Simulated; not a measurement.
A relaxed cell of GeCl2 is given with its symmetry left out. The cell was found from a structure generator's guess, not taken from experiment.

These are results of an electronic-structure code, DFT PBE+D3(BJ), scalar-relativistic, plane waves, PAW, not measurements. Cutoff 420 eV, Γ-centred mesh, Gaussian smearing, no spin polarisation.

```xyz
6
Lattice="6.1536 -1.9519 0.0000 6.1536 1.9519 0.0000 -1.6197 0.0000 7.0548" Properties=species:S:1:pos:R:3 pbc="T T T"
Ge    2.5928   -0.8553    1.6382
Ge    8.0946   -0.8553    5.4167
Cl    7.1780   -0.7116    2.3249
Cl    6.2234    1.2077    6.4706
Cl    4.4641    1.2077    0.5842
Cl    3.5094   -0.7116    4.7300
```

Formation energies are uncorrected and refer to the elements' standard structures at the same level (Cl₂ as a molecule).

Question: Find its symmetry and describe it.

Answer: C2 (No. 5). Conventional cell: a = 12.307 Å, b = 3.904 Å, c = 7.238 Å, β = 102.9°. Ge has 2 Cl at 2.40–2.49 Å, 2 Cl at 2.71–2.83 Å and 1 Cl at 2.98 Å; around Cl on its first site lie 1 Ge at 2.49 Å and 1 Ge at 2.71 Å; Cl on its second site has 1 Ge at 2.40 Å, 1 Ge at 2.83 Å and 1 Ge at 2.98 Å.

Question: How far does it lie from the elements in energy?

Answer: −0.905 eV/atom. A negative formation energy is needed for stability but isn't enough: competing phases decide.

Question: Is it a metal?

Answer: No, the gap on the 6×6×4 mesh is 2.67 eV.

The last run used a 6×6×4 mesh (in the run's order of axes) for its 6-atom cell and Gaussian smearing of 0.02 eV. Kohn–Sham gaps at this level usually fall short of measured ones. A later test with randomly moved atoms led to a structure 5 meV/atom lower, so this end is a saddle point or a shallow minimum.

Wall time of the runs with 6 atoms in the input, where recorded: PBE+D3(BJ) single point, 6.3 s; PBE+D3(BJ) cell relaxation, 17 s. They ran on 4 threads of Arm Neoverse V1. Launch command: `dft run input.yaml --threads 4 --pin off --max-ram 8192MiB --backend cpu --events-out ev --progress --plain --runs-dir out`. Each time covers all that its run computed. The hosts were shared with other jobs. The program was a development build.
